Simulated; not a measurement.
GeSe2 in the CdI2 structure, relaxed with r2SCAN+rVV10. Space group P-3m1 (No. 164), trigonal; conventional cell a = 3.598 Å, c = 6.146 Å, 22.97 Å³ an atom. Around Ge lie 6 Se at 2.56 Å; around Se lie 3 Ge at 2.56 Å.

```cif
data_structure
_symmetry_space_group_name_H-M 'P 1'
_symmetry_Int_Tables_number 1
_cell_length_a 3.5983
_cell_length_b 3.5983
_cell_length_c 6.1462
_cell_angle_alpha 90.000
_cell_angle_beta 90.000
_cell_angle_gamma 120.000
_cell_volume 68.92
loop_
_atom_site_label
_atom_site_type_symbol
_atom_site_fract_x
_atom_site_fract_y
_atom_site_fract_z
_atom_site_occupancy
Ge1 Ge 0.00000 0.00000 0.00000 1
Se1 Se 0.33333 0.66667 0.24238 1
Se2 Se 0.66667 0.33333 0.75762 1
```

4 runs of the program on this cell differ in the functional (and in the settings that go with it). Levels are in eV from each run's valence top; v1 is the last filled band, c1 the first empty one.

Run A, mean stress -0.1 GPa (compression positive):

| point | v4 | v3 | v2 | v1 | c1 | c2 |
| --- | --- | --- | --- | --- | --- | --- |
| Γ | -0.75 | -0.50 | -0.30 | -0.30 | 1.47 | 4.06 |
| M | -3.72 | -3.22 | -1.75 | -0.45 | 0.92 | 4.50 |
| K | -4.73 | -4.45 | -2.00 | -2.00 | 1.31 | 7.37 |
| A | -0.82 | -0.82 | -0.18 | -0.18 | 2.79 | 3.94 |
| L | -3.08 | -2.73 | -1.24 | -0.81 | 0.44 | 4.87 |
| H | -5.24 | -4.76 | -0.81 | -0.81 | 2.49 | 5.24 |

Run B, mean stress -1.9 GPa (compression positive):

| point | v4 | v3 | v2 | v1 | c1 | c2 |
| --- | --- | --- | --- | --- | --- | --- |
| Γ | -0.67 | -0.40 | -0.28 | -0.28 | 0.54 | 3.12 |
| M | -3.38 | -2.92 | -1.72 | -0.41 | 0.34 | 3.55 |
| K | -4.33 | -4.04 | -1.84 | -1.84 | 0.57 | 6.23 |
| A | -0.73 | -0.73 | -0.16 | -0.16 | 1.89 | 2.97 |
| L | -2.80 | -2.49 | -1.15 | -0.74 | -0.19 | 3.96 |
| H | -4.78 | -4.35 | -0.72 | -0.72 | 1.65 | 4.27 |

Run C, mean stress +3.0 GPa (compression positive):

| point | v4 | v3 | v2 | v1 | c1 | c2 |
| --- | --- | --- | --- | --- | --- | --- |
| Γ | -0.66 | -0.41 | -0.29 | -0.29 | 0.74 | 3.25 |
| M | -3.36 | -2.91 | -1.67 | -0.41 | 0.41 | 3.69 |
| K | -4.31 | -4.03 | -1.82 | -1.82 | 0.69 | 6.32 |
| A | -0.72 | -0.72 | -0.17 | -0.17 | 2.02 | 3.12 |
| L | -2.79 | -2.48 | -1.13 | -0.74 | -0.09 | 4.09 |
| H | -4.76 | -4.33 | -0.72 | -0.72 | 1.74 | 4.40 |

Run D, mean stress +0.9 GPa (compression positive):

| point | v4 | v3 | v2 | v1 | c1 | c2 |
| --- | --- | --- | --- | --- | --- | --- |
| Γ | -0.69 | -0.42 | -0.29 | -0.29 | 1.14 | 3.75 |
| M | -3.44 | -3.02 | -1.64 | -0.42 | 0.62 | 4.15 |
| K | -4.40 | -4.16 | -1.84 | -1.84 | 0.92 | 6.79 |
| A | -0.75 | -0.75 | -0.17 | -0.17 | 2.38 | 3.64 |
| L | -2.90 | -2.53 | -1.13 | -0.75 | 0.13 | 4.48 |
| H | -4.86 | -4.46 | -0.73 | -0.73 | 1.99 | 4.86 |

**Question.** Match the runs to LDA, PBE, r2SCAN, HSE06.

**Answer.** A is HSE06, B is LDA, C is PBE, D is r2SCAN. In order of the gap: LDA none (overlap 0.26), PBE none (overlap 0.15), r2SCAN 0.09, HSE06 0.41 eV.

No spin polarisation. The prototype was imposed, so other structures may be more stable.

The runs are scalar-relativistic, without spin-orbit coupling.

The program warns that its thresholds are loose for a hybrid's stress.

Where bands overlap, v1 and c1 are numbered by the electron count and aren't everywhere filled or empty.

Where bands overlap the cell is a metal at that level, and these k meshes limit energies, forces and stress. Overlaps of a few tenths of an eV in semilocal functionals can be an artefact that a hybrid or GW lifts.

The meshes of the hybrids are coarse, so their gaps aren't converged to the digits shown.

Run times: 6 timed runs behind this (inputs of 3 atoms) took 7.3 s to 3.7 min of wall time each (median 34 s), on 2 threads of Arm Neoverse N1. Among them: LDA single point, 7.3 s; PBE band structure, 9.4 s; r2SCAN single point, 20 s; r2SCAN+rVV10 relaxation, 2.1 min; HSE06 single point, 3.7 min. Launch command: `dft run input.yaml --threads 2 --pin off --max-ram 2211MiB --backend cpu --events-out ev --progress --plain --runs-dir out`. The times give a sense of scale, and aren't a controlled comparison. The hosts were shared, and the program was a development build.
